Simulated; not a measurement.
# Calculated field gradients at the nuclei for TiO under strain

The cell is an entry of the Crystallography Open Database (COD), relaxed with PBE at fixed cell and then changed (z stretched by 2 %, ions relaxed).

```
CELL_PARAMETERS angstrom
4.67000 -2.07100 0.00000
4.67000 2.07100 0.00000
-1.76356 0.00000 5.69475
ATOMIC_POSITIONS crystal
Ti 0.00000 0.00000 0.50000
Ti 0.33831 0.33831 0.17407
Ti 0.66169 0.66169 0.82593
Ti 0.35312 0.35312 0.67639
Ti 0.64688 0.64688 0.32361
O 0.17331 0.17331 0.34841
O 0.82669 0.82669 0.65159
O 0.17402 0.17402 0.83044
O 0.82598 0.82598 0.16956
O 0.50000 0.50000 0.00000
```

Sites (sets of like atoms) are named by element and the number of their first atom in this list.

Level of theory: DFT, PBE, plane waves and PAW, scalar-relativistic, collinear spin, 420 eV cutoff, Γ-centred 10×10×7 k-points, Fermi–Dirac smearing 0.05 eV. Start moments as typed (μB): 2 on each Ti, none on the rest.

C_Q = eQV_zz/h, which is 24.18 MHz for Q = 1 b and V_zz = 10²¹ V/m²; η = (V_xx − V_yy)/V_zz. ν_Q = 3|C_Q|/[2I(2I − 1)].

⁴⁹Ti: I = 7/2, Q = 247.0 mb; 17O: I = 5/2, Q = -25.58 mb. Quadrupole moments are those of Pyykkö's year-2017 table.

| site | atoms (order as listed) | first shell | C_Q (MHz) | η | ν_Q (MHz) |
| --- | --- | --- | --- | --- | --- |
| Ti1 | 1 | 4 O at 2.07–2.15 Å | -44.0 | 0.58 | 3.15 |
| Ti2 | 2, 3 | 5 O at 2.07–2.17 Å | -10.9 | 0.59 | 0.777 |
| Ti4 | 4, 5 | 5 O at 2.01–2.17 Å | -23.9 | 0.00 | 1.71 |
| O6 | 6, 7 | 5 Ti at 2.07–2.17 Å | -0.755 | 0.38 | 0.113 |
| O8 | 8, 9 | 5 Ti at 2.07–2.17 Å | -0.754 | 0.07 | 0.113 |
| O10 | 10 | 4 Ti at 2.01–2.07 Å | 1.82 | 0.35 | 0.272 |

With no gap above 0.1 eV, as in a metal, the gradients converge slowly in k; expect changes of a tenth or more on a denser mesh. Semilocal functionals can leave a metal where correlation in the d or f shell opens a gap in the real compound, and that would change the values at and beside Ti. The start moments die out, and the run ends without spin.

The run behind this (10 atoms in its input) took 99 s on 4 threads of Intel Xeon 6975P-C (Granite Rapids), with a peak memory of 2.3 GiB. The command was `dft run input.yaml --threads 4 --pin off --max-ram 8192MiB --backend cpu --events-out ev --progress --plain --runs-dir out`. The host was shared with other jobs. The program was a development build.
